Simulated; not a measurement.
# GaN: band edges up the ladder, part 2 of 2

Aim: the band edges of GaN at several levels of theory, all at one geometry, and what each level costs.

DFT PBEsol, scalar-relativistic, plane waves, PAW. The steps go on from the part before. Steps at another level of theory say so in their titles or inputs.

### Step 5. The run at PBEsol, spin-orbit coupling

input.yaml reads:

```yaml
crystal:
  lattice:
    - [0.0, 2.2491150724, 2.2491150724]
    - [2.2491150724, 0.0, 2.2491150724]
    - [2.2491150724, 2.2491150724, 0.0]
  atoms:
    - { symbol: Ga, position: [0.0, 0.0, 0.0] }
    - { symbol: "N", position: [0.25, 0.25, 0.25] }
basis:
  ecutwfc: 420
kpoints:
  mp_grid: { grid: [10, 10, 10] }
  band_path:
    path:
      - [0.0, 0.0, 0.0]
      - [-0.5, -0.5, 0.0]
      - [-0.375, -0.375, 0.25]
      - [-0.375, 0.0, 0.375]
      - [0.0, 0.0, 0.5]
      - [-0.5, -0.25, 0.25]
    npoints: 1
hamiltonian:
  xc: pbesol
scf:
  occupations: { method: gaussian, width: 0.02 }
  n_extra_bands: 8
output:
  eigenvalues: true
magnetization:
  noncollinear: true
  spin_orbit: true
```

The run is started by

```sh
> dft run input.yaml --threads 1 --pin off --max-ram 2560MiB --backend cpu --events-out ev --progress --plain --runs-dir out
```

The log of the run:

```text
Warning: RAYON_NUM_THREADS=1 ignored (pool sized by the plan → 1); use --threads N
scf.n_extra_bands = 8 over 18 filled bands (N_el = 18.0): the run solves 26 bands
Engine: dft, aarch64-unknown-linux-gnu
Pseudopotentials: kind: paw_fr
Pseudopotential: Ga, paw_fr, valence charge 13, recommended cutoff 420 eV (normal), Ga.paw#standard-fr
Pseudopotential: N, paw_fr, valence charge 5, recommended cutoff 420 eV (normal), N.paw#standard-fr
Functional definition: PBEsol
  exchange = pbesol_x
  correlation = pbesol_c
non-collinear run that drives no moment, with spin-orbit: no starting moment large enough to seed its density (crystal.atoms[].spin), no starting occupations that ask for one, no magnetisation constraint and no magnetic field, so the semilocal B_xc is pinned to zero
Crystal: 2 atoms, lattice volume = 22.754 Å³
Basis set: ecut = 420 eV, 459 PW (Γ)
Bands: 26, of which v1, the nominal top of the filled ones, is band 18 counted from 1 (17 counted from 0)
Symmetry: 24 space group operations + 24 with time reversal
Magnetic group: BNS 216.75 (UNI 1577), of the structure as read, at distance tolerance 2.8e-5 Å
k-points: 47 of 1000 (time reversal used)
Projection manifold: j_resolved (fully-relativistic pseudo-atomic orbitals)
Non-local potential: Ga, projectors of the file, l = 0: 2, l = 1: 4, l = 2: 6, l = 3: 2
Non-local potential: N, projectors of the file, l = 0: 2, l = 1: 4, l = 2: 2
PAW form: soft (Blöchl's): semilocal exchange-correlation on the pseudo side does not see the compensation charge
PAW frozen core: Ga, regenerated for the run's functional, and the local potential with it (the file was generated under x = pbe(κ = 0.804, μ = 0.2195149727645171), c = pbe(β = 0.06672455060314922))
PAW frozen core: N, regenerated for the run's functional, and the local potential with it (the file was generated under x = pbe(κ = 0.804, μ = 0.2195149727645171), c = pbe(β = 0.06672455060314922))
PAW one-centre angular grid: Ga, 590 points (default); XC on 64 Gauss nodes
PAW one-centre angular grid: N, 110 points (default); XC on 64 Gauss nodes
Initial density: superposition of atomic densities (chi_scale 0.1, normalization cell, long waves kept (reshape's long-wave potential 0.00 eV rms))
Initial wavefunctions: pseudopotential atomic-orbital guess
Functional: x = pbesol(κ = 0.804, μ = 0.12345679012345678), c = pbesol(β = 0.046)
SCF iter   1: F=—  HF=-4123.467257 eV  |F-HF|=—  |Δ(HF+E_count)|=         —  Δρ=9.55e-2  dr2=1.97e0  dr2_m=0.00e0 (ungated)  ethr=3.10e-3  |M|=0.00e0 ∫|m|=0.00e0 μB  |m|>n=0.0e0 m-floor=0.0e0 τ_xc=0.0e0  β_m=0.30  ⟨swp⟩=6.3  Hψ=6429  notcnv=0
preconditioner: auto → none  [insulator: Δε(μ)=2.490 eV  Ē_g=19.058 eV  σ=0.020 eV  W_gap=1.00  n_scr=8 (ndim 8)  ℏωp=33.0 eV  f_vac=0.000  D(μ)=0.00/eV (n_scr^D=0)  ε∞_Penn≈4.0]
SCF iter   2: F=—  HF=-4122.958767 eV  |F-HF|=—  |Δ(HF+E_count)|=   5.08e-1  Δρ=4.49e-2  dr2=2.28e-1  dr2_m=0.00e0 (ungated)  ethr=3.10e-3  |M|=0.00e0 ∫|m|=0.00e0 μB  |m|>n=0.0e0 m-floor=0.0e0 τ_xc=0.0e0  β_m=0.35  ⟨swp⟩=2.1  Hψ=2095  notcnv=0  defer=178
SCF iter   3: F=—  HF=-4122.918937 eV  |F-HF|=—  |Δ(HF+E_count)|=   3.98e-2  Δρ=2.26e-2  dr2=4.92e-2  dr2_m=0.00e0 (ungated)  ethr=1.27e-3  |M|=0.00e0 ∫|m|=0.00e0 μB  |m|>n=0.0e0 m-floor=0.0e0 τ_xc=0.0e0  β_m=0.52  ⟨swp⟩=2.0  Hψ=1246  notcnv=0  defer=178
SCF iter   4: F=—  HF=-4122.912030 eV  |F-HF|=—  |Δ(HF+E_count)|=   6.91e-3  Δρ=3.55e-3  dr2=1.35e-3  dr2_m=0.00e0 (ungated)  ethr=2.73e-4  |M|=0.00e0 ∫|m|=0.00e0 μB  |m|>n=0.0e0 m-floor=0.0e0 τ_xc=0.0e0  β_m=0.47  ⟨swp⟩=2.8  Hψ=1771  notcnv=0  defer=178
SCF iter   5: F=—  HF=-4122.911461 eV  |F-HF|=—  |Δ(HF+E_count)|=   5.69e-4  Δρ=5.96e-4  dr2=3.17e-5  dr2_m=0.00e0 (ungated)  ethr=7.50e-6  |M|=0.00e0 ∫|m|=0.00e0 μB  |m|>n=0.0e0 m-floor=0.0e0 τ_xc=0.0e0  β_m=0.74  ⟨swp⟩=2.0  Hψ=2058  notcnv=0  defer=178
SCF iter   6: F=—  HF=-4122.911490 eV  |F-HF|=—  |Δ(HF+E_count)|=   2.92e-5  Δρ=4.80e-5  dr2=1.46e-7  dr2_m=0.00e0 (ungated)  ethr=1.76e-7  |M|=0.00e0 ∫|m|=0.00e0 μB  |m|>n=0.0e0 m-floor=0.0e0 τ_xc=0.0e0  β_m=0.78  ⟨swp⟩=2.0  Hψ=1531  notcnv=0  defer=178
SCF iter   7: F=-4122.911490 eV  HF=-4122.911490 eV  |F-HF|=7.91e-11  |Δ(HF+E_count)|=   1.89e-9  Δρ=5.42e-6  dr2=2.73e-9  dr2_m=0.00e0 (ungated)  ethr=5.56e-10  |M|=0.00e0 ∫|m|=0.00e0 μB  |m|>n=0.0e0 m-floor=0.0e0 τ_xc=0.0e0  ⟨swp⟩=7.7  Hψ=4902  notcnv=0
SCF 1 converged in 7 iterations: F = -4122.911490 eV  dr2 = 2.73e-9
NSCF: frozen V_eff on 6 k-points
SCF converged after 7 iterations
Magnetization: |M| = 0.0000 μB,  M = (+0.0000, +0.0000, +0.0000) μB
Absolute magnetization: 0.0000 μB (∫|m|)
  site 0: m = (+0.0000, +0.0000, +0.0000) μB, |m| = 0.0000 μB  (R = 0.80 Å)
  site 1: m = (+0.0000, +0.0000, +0.0000) μB, |m| = 0.0000 μB  (R = 0.80 Å)
Free energy (F): -4122.911490 eV
Harris-Foulkes:  -4122.911490 eV  (|F-HF|=7.91e-11)
Internal energy: -4122.911490 eV  (E = F + TS)
E sigma→0 (E₀):  -4122.911490 eV
Fermi energy:    10.451435 eV
--- Per-component energies (eV) ---
  E_band       = -6.794129
  E_kinetic    = 246.687877
  E_local      = -1945.289722  (includes V_loc(G=0)·N_el)
  E_nonlocal   = 475.552201
  E_hartree    = 893.610123
  E_xc         = -127.713647
  E_vxc        = -133.885221  (∫ρ·V_xc dr)
  E_paw        = -2076.122164  (= ΣΔE_a)
  E_vpaw       = -437.080160  (= ΣTr[D̂ρ^β])
  E_aug_tail   = 0.000121  (compensation charges beyond the density's cutoff)
  E_ewald      = -1590.530283
  E_core_change = 0.894004  (= ΣΔE_core)
  E_smearing   = -0.000000  (= −TS)
  E_closure    = -0.000000  (closes the sum)
  Σ components = -4122.911490   (vs F -4122.911490, Δ=0.00e0)
--- Band table (eV; the first three rows and the last of 47) ---
  k-point 0: bands = ["-6.3770", "-6.3770", "-4.0683", "-4.0683", "-4.0683", "-4.0683", "-3.7135", "-3.7135", "-3.4667", "-3.4667", "-3.4667", "-3.4667", "9.5904", "9.5904", "9.6023", "9.6023", "9.6023", "9.6023", "11.3005", "11.3005", "19.6163", "19.6163", "19.9429", "19.9429", "19.9429", "19.9429"]
  k-point 1: bands = ["-6.2646", "-6.2646", "-4.0711", "-4.0520", "-4.0371", "-4.0371", "-3.6922", "-3.6922", "-3.4714", "-3.4683", "-3.4683", "-3.4498", "8.4875", "8.4875", "9.4851", "9.4851", "9.4918", "9.4987", "12.1612", "12.1612", "19.3019", "19.3019", "19.9223", "19.9223", "20.1069", "20.1075"]
  k-point 2: bands = ["-5.9823", "-5.9823", "-4.0623", "-4.0314", "-3.9269", "-3.9269", "-3.6292", "-3.6292", "-3.4589", "-3.4448", "-3.4448", "-3.4238", "6.6587", "6.6587", "9.2145", "9.2145", "9.2246", "9.2355", "13.2340", "13.2340", "18.5462", "18.5462", "20.1698", "20.1698", "20.3623", "20.3633"]
  k-point 46: bands = ["-5.3266", "-5.2519", "-3.9459", "-3.8999", "-3.8633", "-3.5643", "-3.5369", "-3.4610", "-3.4337", "-3.3784", "-1.6030", "-1.5219", "3.7747", "3.7795", "5.8963", "5.9284", "5.9666", "5.9861", "15.3257", "15.3305", "17.7976", "17.8054", "20.2004", "20.3235", "20.6368", "20.6569"]
```

Run time: 6.4 s. Hardware: 1 thread of Arm Neoverse V2, shared host; peak memory 0.37 GiB.

Levels at named points, in eV from the top of the last band filled by count:

```tsv
point	band 16	band 17	band 18	band 19	band 20	band 21
Γ	0.00	0.00	0.00	1.70	1.70	10.01
X	-2.78	-2.74	-2.74	3.22	3.22	6.59
U	-4.33	-2.22	-2.21	4.88	4.88	7.84
K	-4.33	-2.22	-2.21	4.88	4.88	7.84
L	-1.00	-0.98	-0.98	4.59	4.59	8.65
W	-3.78	-3.73	-3.70	6.12	6.12	8.40
```

### Step 6. The ladder

```tsv
level	k mesh	gap (eV)	least direct gap (eV)	top at	bottom at	CPU time (s)
PBEsol	10×10×10	1.70	1.70	Γ	Γ	1.9
r2SCAN	10×10×10	2.17	2.17	Γ	Γ	3.5
PBEsol, spin-orbit coupling	10×10×10	1.70	1.70	Γ	Γ	6.4
```

Gaps are by band count over the mesh and the named points; a gap of 0 means that the bands overlap or touch.

### Step 7. Results

What follows sums up all 2 parts.

```
                        quantity            value
                     gap, PBEsol  1.70 eV, direct
                     gap, r2SCAN  2.17 eV, direct
gap, PBEsol, spin-orbit coupling  1.70 eV, direct
```

The gap runs from 1.70 eV (PBEsol, spin-orbit coupling) to 2.17 eV (r2SCAN). PBEsol, spin-orbit coupling took about 3.4 times the CPU time of PBEsol, on unlike meshes where the table says so. Against the measured gap of GaN, 3.299 eV (direct; 0 K; a printed reference work, textbook), the calculated 2.17 eV is off by -1.13 eV. That is r2SCAN, the nearest rung, at the geometry relaxed with PBEsol, without temperature or excitons.

The gaps are Kohn-Sham values of a semilocal functional, not quasiparticle or optical gaps. Such gaps usually fall short of the measured ones.
